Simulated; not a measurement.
## Calculated ¹⁷O NMR of the central transition for K₄Al₃Si₃ClO₁₂

Cell: an entry of the Crystallography Open Database (COD; perhaps a calculated or model structure) whose atoms were relaxed with PBE, the cell held.

Space group P-43n (No. 218); a = 9.2530 Å.

```
site  Wyckoff  site symmetry       x       y       z
   K       8e            .3.  0.1837  0.1837  0.1837
  Al       6c           -4..  0.2500  0.5000  0.0000
  Si       6d           -4..  0.2500  0.0000  0.5000
  Cl       2a            23.  0.0000  0.0000  0.0000
   O      24i              1  0.1539  0.1447  0.4720
```

One atom of each set is listed.

All values are calculated (DFT, PBEsol, plane waves and PAW, scalar-relativistic, 420 eV cutoff, Γ-centred 3×3×3 k-points, Fermi–Dirac smearing 0.02 eV), not measured.

¹⁷O has I = 5/2 and Q = -25.58 mb (Pyykkö 2018); at 16.4 T its Larmor frequency is ν₀ = 94.7 MHz. Only the quadrupole interaction is simulated: positions count from each site's isotropic chemical shift, and J coupling is left out, as are shift anisotropy and dipolar coupling, which fast spinning averages.

Simulated pattern of one O site (fast magic-angle spinning, Gaussian broadening 0.1 kHz):

offset (kHz), height and a bar:
```
   -2.842          0 
   -2.773          1 
   -2.704          4 #
   -2.636          6 ##
   -2.567          6 ##
   -2.498          6 ##
   -2.429          6 ##
   -2.360          7 ##
   -2.292          7 ##
   -2.223          7 ##
   -2.154          7 ##
   -2.085          7 ##
   -2.016          7 ##
   -1.948          8 ##
   -1.879          8 ##
   -1.810         18 ######
   -1.741         50 ###############
   -1.672         80 ########################
   -1.604         82 #########################
   -1.535         64 ###################
   -1.466         54 ################
   -1.397         50 ###############
   -1.328         47 ##############
   -1.260         45 ##############
   -1.191         44 #############
   -1.122         44 #############
   -1.053         44 #############
   -0.985         45 ##############
   -0.916         46 ##############
   -0.847         48 ##############
   -0.778         51 ###############
   -0.709         55 #################
   -0.641         62 ##################
   -0.572         74 ######################
   -0.503         98 #############################
   -0.434        100 ##############################
   -0.365         70 #####################
   -0.297         26 ########
   -0.228          2 #
   -0.159          0
```

Task: Which |C_Q| and η does the pattern imply?

Result: The pattern spans 2.40 kHz before broadening and its centre of gravity is at -1.09 kHz, which fixes P_Q; the places of the horns and steps fix η. That gives P_Q = 4.15 MHz, |C_Q| = 4.14 MHz and η = 0.10. The sign of C_Q can't be read from the pattern.

At O V_zz runs parallel to the line that joins its two neighbours (within 7°).

The database entry as given showed forces above 3 eV/Å or a pressure above 30 GPa, though relaxing it moves no atom far.

The run behind this (46 atoms in its input) needed 37 s on one thread of AMD EPYC 9R45 (Zen 5). Command: `dft run input.yaml --threads 1 --pin off --max-ram 3072MiB --backend cpu --events-out ev --progress --plain --runs-dir out`. The host was shared with other jobs. The program was a development build.
